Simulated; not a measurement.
**EuF2, relaxed from a CdCl2-type start to space group Fm-3m (read at 0.02 Å)**

Computed with an electronic-structure code (plane waves, PAW, 420 eV cutoff): PBE+U (U_eff = 6 eV on Eu 4f), scalar-relativistic, collinear spin, Γ-centred 8×8×8 mesh, 0.05 eV Gaussian smearing. The datasets are the program's generated set soft_2.

```
CELL_PARAMETERS angstrom
2.08734 1.20513 3.41354
-2.08734 1.20513 3.41354
0.00000 -2.41026 3.41354
ATOMIC_POSITIONS crystal
Eu 0.00000 0.00000 0.00000
F 0.24989 0.24989 0.24989
F 0.75011 0.75011 0.75011
```

The start was a prototype's sites filled with these elements; the Crystallography Open Database holds the compound in this structure.

Magnetic state: ferromagnetic, site spin moments Eu 6.79 μB.

The run above is the reference. The same cell was run again with other input settings; several of them aren't fit for production, so the rows show the settings' effect and aren't properties of the material.

```tsv
keys changed	outcome	ΔE (meV/atom)	P (GPa)	gap on the mesh (eV)	cell moment (μB)	largest force component (eV/Å)	SCF iterations	rough core-seconds	new warnings
none (reference)	converged	0.0	0.0	2.54	7.00	0.001	–	–	–
scf.n_extra_bands: 8; hamiltonian.xc: "pbe" → "lda"	converged	–	-7.5	2.12	7.00	0.002	12	25	open shell order search
hamiltonian.xc: "pbe" → "rpbe"	converged	–	3.5	2.91	7.00	0.001	12	29	–
hamiltonian.xc: "pbe" → "revpbe"	converged	–	2.7	2.84	7.00	0.001	12	29	–
accuracy: "high"; hamiltonian.xc: "pbe" → "rpbe"; scf.mixing.algorithm: "anderson"; scf.mixing.beta: 0.7; scf.mixing.ndim: 4	converged	–	3.5	2.91	7.00	0.001	24	40	–
scf.occupations.method: "gaussian" → "methfessel_paxton"; scf.occupations.width: 0.05 → 0.1; hamiltonian.dispersion: "d3bj"; hamiltonian.hubbard: {"sites": [{"species": "Eu", "l": "f", "u_eff": 6.0}]} → {"sites": [{"species": "Eu", "l": "f", "u_eff": 2.0}], "double_counting": "fll"}	converged	–	-1.9	0.65	7.00	0.001	12	30	–
scf.occupations.width: 0.05 → 0.005	converged	0.0	0.0	2.54	7.00	0.001	12	29	–
```

ΔE is the energy with the smearing extrapolated to zero. It is left out where the change alters the Hamiltonian or the spin treatment. The varied runs start from atomic densities (corrected by the program's trained start where that serves), with the default search for lower states unless a row changes it, while the reference went on from a saved state, so a magnet may end in another state whatever the setting.

**Question.** What happens with these changes: basis.ecutwfc: 420 → "800 eV"?

**Answer.** outcome converged, ΔE (meV/atom) -6.0, P (GPa) 0.0, gap on the mesh (eV) 2.55, cell moment (μB) 7.00, largest force component (eV/Å) 0.001, SCF iterations 12, rough core-seconds 70.

**Question.** What happens with these changes: hamiltonian.hubbard: {"sites": [{"species": "Eu", "l": "f", "u_eff": 6.0}]} → {"sites": [{"species": "Eu", "l": "f", "u_eff": 6.0}], "double_counting": "amf"}; basis.ecutwfc: 420 → "200 eV"; scf.occupations.method: "gaussian" → "methfessel_paxton"; scf.occupations.width: 0.05 → 0.3?

**Answer.** outcome converged, P (GPa) -1.4, gap on the mesh (eV) 0.37, cell moment (μB) 7.00, largest force component (eV/Å) 0.012, SCF iterations 14, rough core-seconds 9, new warnings cutoff below recommended.

The pair part of a dispersion correction pulls inward (a three-body part mostly pushes out), and in metals and ionic crystals with large ions it often overbinds.

Around-mean-field double counting counts from each spin's mean occupation, so it hardly shifts a half-filled, fully polarised shell: those rows don't show that a U is idle.

1 further run (cut off, refused for memory, with changed atoms or starts, or in doubt) is left out.

Of the reference: Spin–orbit coupling, which matters for such heavy elements, is left out. The run wasn't fully tested for a lower electronic state. Site moments are of spin, integrated over atomic spheres. The moments were started parallel, and the real magnetic order may be another. The relaxed cell is 6 % larger in volume than the cell of this structure in the Crystallography Open Database (16.23 Å³/atom, 1963).

Hardware for the timed runs behind this: 2 threads of Arm Neoverse V1. The hosts were shared with other jobs. The program was a development build.
